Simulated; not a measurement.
These are results of DFT PBE, scalar-relativistic, plane waves, PAW, not measurements. Settings: cutoff 420 eV, Γ-centred meshes spaced at most about 0.3 Å⁻¹, and about 0.25 Å⁻¹ or finer for metals (2π included), Gaussian smearing. Spin is collinear in cells that carry moments; the others ran without spin or lost their moments.

All energies are static (0 K, no zero-point motion).

Problem. Which of these relaxed structures of Sc₂TaF₃ is the lowest in energy?
1.
(no moments)
```
Sc Ta F
1.0
     2.04595   -7.62160    0.00000
     2.04595    7.62160    0.00000
     0.00000    0.00000    2.98288
Sc Ta F
2 1 3
Cartesian
  2.0459 -2.2963 1.4914
  2.0459 2.2963 1.4914
  0.0000 0.0000 0.0000
  2.0459 4.4144 1.4914
  2.0459 -4.4144 1.4914
  2.0459 0.0000 0.0000
```

2.
(parallel moments up to 1.2 μB)
```
Sc Ta F
1.0
     4.41087    0.00000    0.00000
     0.00000    4.41087    0.00000
     0.00000    0.00000    5.20924
Sc Ta F
2 1 3
Direct
  0.00000 0.00000 0.50000
  0.50000 0.50000 0.00000
  0.50000 0.50000 0.50000
  0.50000 0.00000 0.00000
  0.00000 0.50000 0.00000
  0.00000 0.00000 0.00000
```

Solution. 1. The other, cell 2, lies 0.79 eV/atom higher. Forms: cell 1 Cmmm; cell 2 P4/mmm. Counting F atoms around Sc and Ta (those within 1.25 times the shortest such distance or 1.15 times the sum of covalent radii; a plus sign parts nearer from farther groups; the shortest distance is added where it is long for a bond; a slash parts the counts of unlike sites): cell 1 has Sc 3, Ta 2; cell 2 has Sc 2/4, Ta 8+8 from 3.4 Å. Both come from invented guesses.

Spin–orbit coupling, which can matter for Ta, is left out. The magnetic state reached may not be the lowest. Cells relaxed within their symmetry can be saddle points. Some structure types and database cells were kept out of the candidates from the start, so a known form may be missing.
